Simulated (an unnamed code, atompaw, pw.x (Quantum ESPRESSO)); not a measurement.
What a changed setting does to a pw.x run (fcc Si)

Potential: PAW, atompaw 4.2.0.5, PBE; core [Ne], reference 3s2 3p2; waves: 3s (bound): rc 2.00 bohr; 3s channel at 0.05 Ry: rc 1.50 bohr; 3p (bound): rc 2.00 bohr; 3p channel at 4 Ry: rc 2.00 bohr; 3d channel at 0.5 Ry: rc 2.00 bohr; 3d channel at 1.95 Ry: rc 2.00 bohr; local part: ultrasoft scheme with l = 3 at -0.5 Ry, radius 1.50 bohr; core correction: smooth core density matched at 2.00 bohr; augmentation: sinc compensation charge, radius 1.90 bohr; PAW radius 2.00 bohr; waves and projectors: custom polynom2 7 10 vanderbiltortho.

The reference run (k-mesh 15³, cutoffs 40/400 Ry, Fermi–Dirac 0.01 Ry, mixing_beta 0.4, conv_thr 1e-9, no spin) gives 0.34 GPa at 14.425 Å³/atom, where all-electron LAPW gives 0.32 GPa. This run, with its own iteration cap, changes ecutwfc to 3, a wrong or extreme entry chosen on purpose.

```
&control
  calculation='scf', prefix='x', pseudo_dir='./', outdir='./tmp', tstress=.true., disk_io='none'
/
&system
  ibrav=0, nat=1, ntyp=1, ecutwfc=3, ecutrho=400, nbnd=9,
  occupations='smearing', smearing='fd', degauss=0.01
/
&electrons
  conv_thr=1e-09, mixing_beta=0.4, electron_maxstep=70
/
ATOMIC_SPECIES
Si 1.0 Si.UPF
CELL_PARAMETERS angstrom
  0.00000000 1.93209559 1.93209559
  1.93209559 0.00000000 1.93209559
  1.93209559 1.93209559 0.00000000
ATOMIC_POSITIONS crystal
Si 0.0000 0.0000 0.0000
K_POINTS automatic
15 15 15 0 0 0
```

```bash
pw.x < Si.scf.in > Si.scf.out
```

Task: How does the run end?

Result: It stops with "memory_report: more bands than PWs!".

```
Message from routine setup:
     using ibrav=0 with symmetry is DISCOURAGED, use correct ibrav instead
     lattice parameter (alat)  =       5.1635  a.u.
     unit-cell volume          =      97.3447 (a.u.)^3
     number of electrons       =         4.00
     number of Kohn-Sham states=            9
     kinetic-energy cutoff     =       3.0000  Ry
     charge density cutoff     =     400.0000  Ry
     scf convergence threshold =      1.0E-09
     Exchange-correlation= SLA PW PBX PBC
     number of k points=   120  Fermi-Dirac smearing, width (Ry)=  0.0100
     Error in routine memory_report (1):
     more bands than PWs!
```

The run took about 0.6 s on one core of a shared server CPU.

Quantum ESPRESSO was version 7.5.
